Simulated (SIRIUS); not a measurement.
# GaF (P4/mmm) in SIRIUS: reference runs

Aim: a first look at GaF with PBE, on the cell as given.

All numbers are computed with SIRIUS 7.10.0; they aren't measurements. Logs are shortened: lines on timing, memory, paths and dates and some standing lists are left out, and cuts for length are marked. The log counts tension as positive stress, the text compression.

**1. The crystal as given**

The structure is tetragonal, space group P4/mmm (No. 123). Conventional cell: a = 2.888 Å, b = 2.888 Å, c = 3.916 Å, α = 90.00°, β = 90.00°, γ = 90.00°. Around Ga (site symmetry 4/mmm) lie 8 F at 2.83 Å and 4 Ga at 2.89 Å. F (site symmetry 4/mmm) has 8 Ga at 2.83 Å and 4 F at 2.89 Å as nearest neighbours.

The cell was built by a generator and needn't be a form met in nature.

**2. Single point, PBE**

The input, sirius.json:

```json
{
  "control": {
    "processing_unit": "cpu",
    "verbosity": 2,
    "num_bands_to_print": 17,
    "print_forces": true,
    "print_stress": true
  },
  "parameters": {
    "electronic_structure_method": "pseudopotential",
    "xc_functionals": ["XC_GGA_X_PBE", "XC_GGA_C_PBE"],
    "gk_cutoff": 9.2,
    "pw_cutoff": 18.4,
    "ngridk": [9, 9, 7],
    "shiftk": [0, 0, 0],
    "smearing": "fermi_dirac",
    "smearing_width": 0.0018374661,
    "num_bands": 17,
    "num_mag_dims": 0,
    "num_dft_iter": 100,
    "energy_tol": 1e-08,
    "density_tol": 1e-06
  },
  "iterative_solver": {
    "type": "davidson",
    "min_tolerance": 1e-09,
    "tolerance_scale": [0.1, 0.25]
  },
  "mixer": {
    "type": "anderson",
    "beta": 0.7,
    "max_history": 8
  },
  "settings": {
    "tol_ne": 1e-10,
    "pseudo_grid_cutoff": 6.5
  },
  "unit_cell": {
    "lattice_vectors": [
      [5.456877281379, 0.0, 0.0],
      [0.0, 5.456877281379, 0.0],
      [0.0, 0.0, 7.400414869184]
    ],
    "atom_coordinate_units": "lattice",
    "atom_types": ["Ga", "F"],
    "atom_files": {
      "Ga": "Ga.json",
      "F": "F.json"
    },
    "atoms": {
      "Ga": [
        [0.0, 0.0, 0.0]
      ],
      "F": [
        [0.5, 0.5, 0.5]
      ]
    }
  }
}
```

Potentials or basis: PseudoDojo 0.4.1 PBE standard (scalar relativistic).

Launch:

```
> upf_to_json Ga.upf
> upf_to_json F.upf
> OMP_NUM_THREADS=1 sirius.scf --input=sirius.json --output=out.json --task=0
```

The program printed:

```text
[info] SIRIUS version : 7.10.0
[info] number of MPI ranks           : 1
[info] MPI grid                      : 1 1
[info] maximum number of OMP threads : 1
[fft] FFT context for density and potential
[fft] =====================================
[fft]   comm size                             : 1
[fft]   plane wave cutoff                     : 18.4
[fft]   grid size                             : 36 36 48   total : 62208
[fft]   grid limits                           : -17 18   -17 18   -23 24
[fft]   number of G-vectors within the cutoff : 11566
[fft]   local number of G-vectors             : 11566
[fft]   number of G-shells                    : 1742
[fft] FFT context for coarse grid
[fft] =====================================
[fft]   comm size                             : 1
[fft]   plane wave cutoff                     : 18.4
[fft]   grid size                             : 36 36 48   total : 62208
[fft]   grid limits                           : -17 18   -17 18   -23 24
[fft]   number of G-vectors within the cutoff : 11566
[fft]   local number of G-vectors             : 11566
[fft]   number of G-shells                    : 1742
[unit cell] lattice vectors
[unit cell]   a1 :       5.4568772814      0.0000000000      0.0000000000
[unit cell]   a2 :       0.0000000000      5.4568772814      0.0000000000
[unit cell]   a3 :       0.0000000000      0.0000000000      7.4004148692
[unit cell] reciprocal lattice vectors
[unit cell]   b1 :       1.1514250703      0.0000000000      0.0000000000
[unit cell]   b2 :       0.0000000000      1.1514250703      0.0000000000
[unit cell]   b3 :       0.0000000000      0.0000000000      0.8490314960
[unit cell] unit cell volume :       220.36592528 [a.u.^3]
[unit cell] 1/sqrt(omega)    :         0.06736399
[unit cell] MT volume        :         0.00000000 ( 0.00%)
[unit cell] IT volume        :       220.36592528 (100.00%)
[unit cell] number of atom types : 2
[unit cell] type id : 0 symbol : Ga mt_radius :  19.010000 num_atoms : 1
[unit cell] type id : 1 symbol :  F mt_radius :   8.310000 num_atoms : 1
[unit cell] total number of atoms : 2
[unit cell] number of symmetry classes : 2
[unit cell] number of PAW atoms : 0
[unit cell] atom id  type id  class id             position                      vector_field
[unit cell] ------------------------------------------------------------------------------------------
[unit cell]      0        0        0      0.00000   0.00000   0.00000      0.00000   0.00000   0.00000
[unit cell]      1        1        1      0.50000   0.50000   0.50000      0.00000   0.00000   0.00000
[unit cell] atom id         position (Cartesian, a.u.)
[unit cell] ---------------------------------------------
[unit cell]      0       0.000000    0.000000    0.000000
[unit cell]      1       2.728439    2.728439    3.700207
[unit cell] class id : 0 atom id : 0
[unit cell] class id : 1 atom id : 1
[unit cell] minimum bond length:     5.346054
[unit cell] total number of pseudo wave-functions: 13
[... 328 lines left out ...]
[find] Total energy                   :    -101.13199059 (Ha),    -202.26398119 (Ry)
[find] Free energy (E-TS)             :    -101.13201073 (Ha),    -202.26402147 (Ry)
[find] band gap (eV)                  :       0.31939922
[find] Efermi                         :       0.21115317
[find] iteration : 11, RMS : 2.809395912439e-07, energy difference : -8.029132914089e-11
[find] Hartree energy of density residual : 6.924088451949e-12
[find] bands are converged : true
[find] iterative solver converged : true
[find] converged after 12 SCF iterations!
[find] Charges and magnetic moments
[find] --------------------------------------------------------------------------------
[find] total charge          : 20.000000
[find] Energy
[find] --------------------------------------------------------------------------------
[find] valence_eval_sum               :      -3.48995613
[find] <rho|V^{XC}>                   :     -19.56584372
[find] <rho|E^{XC}>                   :     -26.38615608
[find] <mag|B^{XC}>                   :       0.00000000
[find] <rho|V^{H}>                    :      55.64543729
[find] one-electron contribution      :     -39.56954970 (Ha),     -79.13909940 (Ry)
[find] hartree contribution           :      27.82271865
[find] xc contribution                :     -26.38615608
[find] ewald contribution             :     -62.99900969
[find] PAW contribution               :       0.00000000
[find] smearing (-TS)                 :      -0.00002014
[find] SCF correction                 :       0.00000623
[find] Total energy                   :    -101.13199059 (Ha),    -202.26398119 (Ry)
[find] Free energy (E-TS)             :    -101.13201073 (Ha),    -202.26402147 (Ry)
[find] band gap (eV)                  :       0.31939922
[find] Efermi                         :       0.21115317
[ground_state] === stress tensor components [kbar] ===
[ground_state] === stress_kin ===
[ground_state] -70077.020401    0.000000   -0.000000
[ground_state]     0.000000-70077.020401    0.000000
[ground_state]    -0.000000    0.000000-69918.365146
[ground_state] === stress_har ===
[ground_state] -13056.997669    0.000000   -0.000000
[ground_state]     0.000000-13056.997669    0.000000
[ground_state]    -0.000000    0.000000-11032.062307
[ground_state] === stress_ewald ===
[ground_state] 26790.004185    0.000000    0.000000
[ground_state]     0.00000026790.004185   -0.000000
[ground_state]     0.000000   -0.00000030529.847152
[ground_state] === stress_vloc ===
[ground_state]  4402.974948    0.000000    0.000000
[ground_state]     0.000000 4402.974948   -0.000000
[ground_state]     0.000000   -0.000000-1360.786673
[ground_state] === stress_xc ===
[ground_state] -8604.510075    0.000000    0.000000
[ground_state]     0.000000-8604.510075    0.000000
[ground_state]     0.000000    0.000000-8599.235958
[ground_state] === stress_core ===
[ground_state] 17237.219710    0.000000    0.000000
[ground_state]     0.00000017237.219710    0.000000
[ground_state]     0.000000    0.00000017238.912839
[ground_state] === stress_nonloc ===
[ground_state] 43295.345068    0.000000    0.000000
[ground_state]     0.00000043295.345068   -0.000000
[ground_state]     0.000000   -0.00000043282.895310
[ground_state] === stress_us_nl ===
[ground_state] 43295.345068    0.000000    0.000000
[ground_state]     0.00000043295.345068   -0.000000
[ground_state]     0.000000   -0.00000043282.895310
[ground_state] === stress_total ===
[ground_state]   -12.984234    0.000000   -0.000000
[ground_state]     0.000000  -12.984234    0.000000
[ground_state]    -0.000000    0.000000  141.205217
[ground_state] ==== total Forces in Ha/bohr =====
[ground_state] atom:    0, force:       0.0000000      0.0000000      0.0000000
[ground_state] atom:    1, force:       0.0000000      0.0000000      0.0000000
[ground_state] ==== ultrasoft contribution from Qij =====
[ground_state] atom:    0, force:       0.0000000      0.0000000      0.0000000
[ground_state] atom:    1, force:       0.0000000      0.0000000      0.0000000
[ground_state] ==== non-local contribution from Beta-projector =====
[ground_state] atom:    0, force:       0.0000000      0.0000000      0.0000000
[ground_state] atom:    1, force:       0.0000000      0.0000000      0.0000000
[ground_state] ==== contribution from local potential =====
[ground_state] atom:    0, force:       0.0000000      0.0000000      0.0000000
[ground_state] atom:    1, force:       0.0000000      0.0000000      0.0000000
[ground_state] ==== contribution from core density =====
[ground_state] atom:    0, force:       0.0000000      0.0000000      0.0000000
[ground_state] atom:    1, force:       0.0000000      0.0000000      0.0000000
[ground_state] ==== Ewald forces from ions =====
[ground_state] atom:    0, force:       0.0000000      0.0000000      0.0000000
[ground_state] atom:    1, force:       0.0000000      0.0000000      0.0000000
[~DFT_ground_state] local op. applied: 29112
[~DFT_ground_state] evp. work count: 7200.1
[~DFT_ground_state] number of iterative solver steps: 2192
```

It took 60 s on 1 thread of Arm Neoverse V1, shared host; peak memory 0.42 GiB.

What came out:

```
Free energy            : -2751.9422 eV
Pressure               : -3.8 GPa
Band gap on the k mesh : 0.32 eV
```

Stress tensor (GPa, compression positive):
```
  1.30   0.00   0.00
  0.00   1.30   0.00
  0.00   0.00 -14.12
```

Caveat: an odd mesh through Γ misses points on the zone boundary, where band edges often lie.
